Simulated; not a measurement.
An input:

```yaml
crystal:
  lattice:
    - [12.0, 0.0, 0.0]
    - [0.0, 12.3, 0.0]
    - [0.0, 0.0, 12.6]
  atoms:
    - { symbol: Cl, position: [0.5, 0.5, 0.4204904951] }
    - { symbol: Cl, position: [0.5, 0.5, 0.5795095049] }
hamiltonian:
  xc: pbe
  pseudopotentials:
    kind: paw
    paw:
      Cl: "pseudopotentials/Cl.paw"
basis:
  ecutwfc: 420
  fft_grid_basis: typed
kpoints:
  mp_grid: { grid: [1, 1, 1], shift: [0, 0, 0] }
magnetization:
  spin_polarized: false
scf:
  occupations: { method: fermi_dirac, width: 0.01 }
```

and its output:

```
Engine: dft, x86_64-unknown-linux-gnu
Pseudopotentials: kind: paw
Pseudopotential: Cl, paw, valence charge 7, recommended cutoff 420 eV (normal) 
Functional definition: PBE
  parameter kappa = 0.804
  parameter beta = 0.06672455060314922
  exchange = pbe_x(kappa = kappa, mu = beta*pi^2/3)
  correlation = pbe_c(beta = beta)
Crystal: 2 atoms, lattice volume = 1859.760 Å³
Basis set: ecut = 420 eV, 36331 PW (Γ)
Bands: 11, of which v1, the nominal top of the filled ones, is band 7 counted from 1 (6 counted from 0)
Symmetry: 8 space group operations
Space group: Pmmm (ITA 47), of the structure as read, at distance tolerance 1.2e-4 Å
k-points: 1
Non-local potential: Cl, projectors of the file, l = 0: 2, l = 1: 2, l = 2: 2
PAW form: soft (Blöchl's): semilocal exchange-correlation on the pseudo side does not see the compensation charge
PAW one-centre angular grid: Cl, 110 points (default); XC on 64 Gauss nodes
Initial density: superposition of atomic densities (neutral atoms: chi_scale 0, normalization atom), corrected by the library's trained network
Initial wavefunctions: pseudopotential atomic-orbital guess
Functional: x = pbe(κ = 0.804, μ = 0.2195149727645171), c = pbe(β = 0.06672455060314922)
SCF iter   1: F=—  HF=-2158.887976 eV  |F-HF|=—  |Δ(HF+E_count)|=         —  Δρ=2.07e-4  dr2=1.66e-4  ethr=1.77e-3  ⟨swp⟩=8.0  Hψ=85  notcnv=0
SCF iter   2: F=—  HF=-2158.888146 eV  |F-HF|=—  |Δ(HF+E_count)|=   1.70e-4  Δρ=1.10e-4  dr2=4.33e-5  ethr=1.19e-6  ⟨swp⟩=5.0  Hψ=36  notcnv=0
SCF iter   3: F=—  HF=-2158.888402 eV  |F-HF|=—  |Δ(HF+E_count)|=   2.56e-4  Δρ=1.84e-5  dr2=6.68e-6  ethr=3.09e-7  ⟨swp⟩=6.0  Hψ=30  notcnv=0
SCF iter   4: F=—  HF=-2158.888407 eV  |F-HF|=—  |Δ(HF+E_count)|=   4.48e-6  Δρ=5.48e-6  dr2=2.79e-7  ethr=4.77e-8  ⟨swp⟩=4.0  Hψ=22  notcnv=0
iter 5 did not close the SCF: its close was put off for the readings that it lacked (scf_convergence_deferred on its scf_iter line)
SCF iter   5: F=-2158.888407 eV  HF=-2158.888407 eV  |F-HF|=6.38e-8  |Δ(HF+E_count)|=   1.15e-7  Δρ=2.51e-6  dr2=6.04e-8  ethr=1.99e-9  ⟨swp⟩=3.0  Hψ=20  notcnv=0
SCF iter   6: F=-2158.888407 eV  HF=-2158.888407 eV  |F-HF|=2.90e-9  |Δ(HF+E_count)|=   7.83e-8  Δρ=7.34e-7  dr2=7.09e-9  ethr=4.31e-10  ⟨swp⟩=1.0  Hψ=33  notcnv=0
SCF 1 converged in 6 iterations: F = -2158.888407 eV  dr2 = 7.09e-9
SCF converged after 6 iterations
Free energy (F): -2158.888407 eV
Harris-Foulkes:  -2158.888407 eV  (|F-HF|=2.90e-9)
Internal energy: -2158.888407 eV  (E = F + TS)
E sigma→0 (E₀):  -2158.888407 eV
Fermi energy:    -5.611640 eV
--- Per-component energies (eV) ---
  E_band       = -175.353049
  E_kinetic    = 319.087585
  E_local      = -1752.444248  (includes V_loc(G=0)·N_el)
  E_nonlocal   = 57.295581
  E_hartree    = 717.353891
  E_xc         = -211.834224
  E_vxc        = -240.733512  (∫ρ·V_xc dr)
  E_paw        = -1318.072045  (= ΣΔE_a)
  E_vpaw       = 6.734369  (= ΣTr[D̂ρ^β])
  E_aug_tail   = 0.000183  (compensation charges beyond the density's cutoff)
  E_ewald      = 29.724870
  E_smearing   = -0.000000  (= −TS)
  E_closure    = -0.000000  (closes the sum)
  Σ components = -2158.888407   (vs F -2158.888407, Δ=0.00e0)
```

The run behind this (2 atoms in its input) took 5.9 s of wall time on one thread (processor not recorded). The program was a development build.
